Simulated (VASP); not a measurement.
Set up this calculation in VASP 6.6.1, as the native input.

* Task: relaxation of cell and atoms
* Functional: PBE
* Potentials or basis: VASP PAW PBE potentials, release 64 (Ge_d, Pd)
* Cutoff: 520 eV
* k mesh: 3 × 5 × 3
* Occupations: gaussian, width 0.15 eV
* Spin: no spin polarisation
* Further INCAR settings: PREC = Normal; ALGO = Fast; EDIFF = 0.0001; IBRION = 2; EDIFFG = -0.08; NSW = 24; ISIF = 3

The structure of GePd lies in POSCAR:

```
GePd
1.0
    5.8500000000      0.0000000000      0.0000000000
    0.0000000000      3.5200000000      0.0000000000
    0.0000000000      0.0000000000      6.3300000000
Ge Pd
4 4
Direct
    0.1900000000      0.2500000000      0.5700000000
    0.3100000000      0.7500000000      0.0700000000
    0.8100000000      0.7500000000      0.4300000000
    0.6900000000      0.2500000000      0.9300000000
    0.5030000000      0.2500000000      0.3060000000
    0.9970000000      0.7500000000      0.8060000000
    0.4970000000      0.7500000000      0.6940000000
    0.0030000000      0.2500000000      0.1940000000
```

The cell was built by a generator and needn't be a form met in nature.

One way to write it, as run:

INCAR

```
PREC = Normal
ENCUT = 520
EDIFF = 1E-4
ISMEAR = 0
SIGMA = 0.15
LREAL = F
LASPH = T
NELM = 60
ALGO = Fast
ISIF = 3
LWAVE = F
LCHARG = F
GGA = PE
IBRION = 2
NSW = 24
EDIFFG = -0.08
```

KPOINTS

```
regular mesh
0
Gamma
  3 5 3
```

Potentials or basis: VASP PAW PBE potentials, release 64 (Ge_d, Pd).

Launch:

```sh
$ cat potpaw_PBE.64/Ge_d/POTCAR potpaw_PBE.64/Pd/POTCAR > POTCAR
$ mpirun -np 1 vasp_std > vasp.out
```

Results of the run:

The relaxed volume is 16.68 Å³/atom and the relaxed cell is a = 5.930 Å, b = 3.524 Å, c = 6.386 Å, α = 90.00°, β = 90.00°, γ = 90.00°. The space group after relaxing (to 0.05 Å) is Pnma (No. 62) and the energy gained by relaxing is 5.8 meV/atom. The ionic steps are 6, the pressure after relaxing is -0.5 GPa and the largest force after relaxing is 0.073 eV/Å. The band gap on the k mesh is none (metal or under the smearing width).

It took 87 s on 1 thread of Intel(R) Xeon(R) 6975P-C (Granite Rapids) (shared host), peak memory 0.21 GiB.
